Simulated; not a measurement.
Level of theory: DFT PBE, scalar-relativistic, plane waves, PAW. Settings: cutoff 420 eV, Γ-centred meshes spaced at most about 0.3 Å⁻¹, and about 0.25 Å⁻¹ or finer for metals (2π included), Gaussian smearing. No spin polarisation in the final relaxations.

These are static total energies at zero pressure.

Compare these two cells of Zr₃Si, each relaxed at this level.

A.

Space group P6mm (No. 183). a = 4.767 Å, b = 4.767 Å, c = 5.052 Å, α = 90.00°, β = 90.00°, γ = 120.00°
| atom | site | symmetry | x | y | z |
| --- | --- | --- | --- | --- | --- |
| Zr | 1a | 6mm | 0.0000 | 0.0000 | 0.5763 |
| Zr | 2b | 3m. | 0.3333 | 0.6667 | 0.1417 |
| Si | 1a | 6mm | 0.0000 | 0.0000 | 0.0747 |

B.

Space group Im-3m (No. 229). a = 5.647 Å, b = 5.647 Å, c = 5.647 Å, α = 90.00°, β = 90.00°, γ = 90.00°
```tsv
atom	site	symmetry	x	y	z
Zr	6b	4/mm.m	0.5000	0.0000	0.0000
Si	2a	m-3m	0.0000	0.0000	0.0000
```

Problem. Which is lower in energy, and by how much?

Solution. A is lower, by 225 meV/atom. A has space group P6mm (No. 183), 24.9 Å³/atom and no gap on its mesh; B has space group Im-3m (No. 229), 22.5 Å³/atom and no gap. Counting Zr atoms around Si (those within 1.25 times the shortest such distance or 1.15 times the sum of covalent radii, 1.27 where that leaves under three; a plus sign parts nearer from farther groups), A has Si 2+6 and B has Si 6. The lower one is the more open, so pressure narrows the difference. Even the lower one lies +0.22 eV/atom against the reference forms of the elements (uncorrected), so neither is stable at this level. In A, Zr on a site of symmetry 6mm has 2 Si at 2.52–2.53 Å, 6 Zr at 3.52 Å and 6 Zr at 3.97 Å; Zr on a site of symmetry 3m has 3 Zr at 2.75 Å, 3 Si at 2.77 Å and 3 Zr at 3.52 Å; Si is surrounded by 2 Zr at 2.52–2.53 Å and 6 Zr at 2.77 Å. In B, around Zr lie 2 Si at 2.82 Å and 4 Zr at 2.82 Å; around Si lie 6 Zr at 2.82 Å. Both come from invented guesses. A third cell relaxed alike, in Pm-3m, lies 0.59 eV/atom below the lower of the two.

Cells relaxed within their symmetry can be saddle points.

The preference for A probably reflects both more Zr–Si bonding and less crowding among the metal atoms. Silicon gains two close Zr neighbours along the c axis in addition to its ring of six, which favours mixing of Zr 4d with Si 3p states. B places all its atoms on a simple cubic grid, a poor packing for a metal-rich silicide, and forces every Zr into four Zr contacts at 2.82 Å, well below the spacing in elemental zirconium. A has even shorter Zr–Zr contacts, at 2.75 Å, but fewer of them per formula unit, so its extra volume goes with a less strained metal network overall.

The positive energies reflect these arrangements rather than any reluctance of zirconium to bind silicon: the Pm-3m cell lies far enough down to fall below the elements. That fits the known strongly exothermic formation of zirconium silicides. The tetragonal structure known for Zr₃Si is not among the cells compared, so the ground state remains untested.

Cost: 3 of the runs behind this (PBE cell relaxation; inputs of 4 atoms) took 68 s to 3.4 min of wall time each, on one thread of Intel Xeon at 2.5 GHz (Skylake/Cascade Lake). Launch command: `dft run input.yaml --threads 1 --pin off --max-ram 2560MiB --backend cpu --events-out ev --progress --plain --runs-dir out`. The hosts were shared with other jobs. The program was a development build.
